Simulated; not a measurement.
⁵⁷Fe Mössbauer parameters in FeWClO4 at a changed volume

Cell: a computed structure from the Materials Project (it need not be an observed phase), relaxed with PBE at fixed cell and then changed (volume scaled by 1.04, ions relaxed).

Space group P4/nmm:1 (No. 129); a = 6.8892, c = 5.6503 Å.

| site | Wyckoff | site symmetry | x | y | z |
| --- | --- | --- | --- | --- | --- |
| Fe | 2c | 4mm | 0.0000 | 0.5000 | 0.2551 |
| W | 2a | -4m2 | 0.0000 | 0.0000 | 0.0000 |
| Cl | 2c | 4mm | 0.0000 | 0.5000 | 0.6447 |
| O | 8i | .m. | 0.2154 | 0.0000 | 0.8219 |

One atom of each set is listed.

The numbers come from a DFT calculation (PBE, plane waves and PAW, scalar-relativistic, collinear spin, 420 eV cutoff, Γ-centred 3×3×4 k-points, Fermi–Dirac smearing 0.02 eV). Start moments as typed (μB): 5 on each Fe, none on the rest. The program fits them to the shells of the files, so those used differ somewhat.

Isomer shifts (against α-Fe) follow from the electron density at the nucleus, δ = α(ρ − ρ₀), with α = -0.366 mm s⁻¹ a₀³ and ρ₀ = 14904.00 a₀⁻³ from a line fitted to 10 measured compounds at this level of theory (rms miss 0.11 mm/s). ΔE_Q = ½eQV_zz(1 + η²/3)^½ with Q = 0.160 b for the 14.4 keV state. B_c is the Fermi-contact field along the atom's own moment; orbital and dipolar fields are not included.

Q: Give the isomer shift and quadrupole splitting and contact field of each Fe site.

A: 

```csv
site,atoms,first shell,ρ − ρ₀ (a₀⁻³),δ (mm/s),ΔE_Q (mm/s),η,|m| (μB),B_c (T)
Fe,2,"4 O at 2.01 Å, 1 Cl at 2.20 Å",-1.61,0.59,0.27,0.00,3.71,-31.6
```

The shift of Fe is typical of high-spin Fe(III).

Runs of this kind can end above the lowest electronic state. With these PAW files V_zz is typically within 2 to 3 % of all-electron values, but misses above 10 % occur on Fe. All moments are parallel here, as the start or the cell imposes; many such compounds order antiparallel, where fields and spin densities carried over to other atoms largely cancel. The magnetic order is the one that the run reached from its start moments, not necessarily the measured one; the program found signs of a lower order. Semilocal functionals underestimate the core's spin polarisation, so contact fields of ionic iron come out too small in magnitude.

The relaxation (4 steps) took 34 s of wall time (2.2 min of CPU time) and 1 GiB at its peak, on 4 threads of Arm Neoverse V1 (aarch64; 8 cores open to the job, memory cap 8.0 GiB, no GPU), a shared host with a load of 0.3 a core.
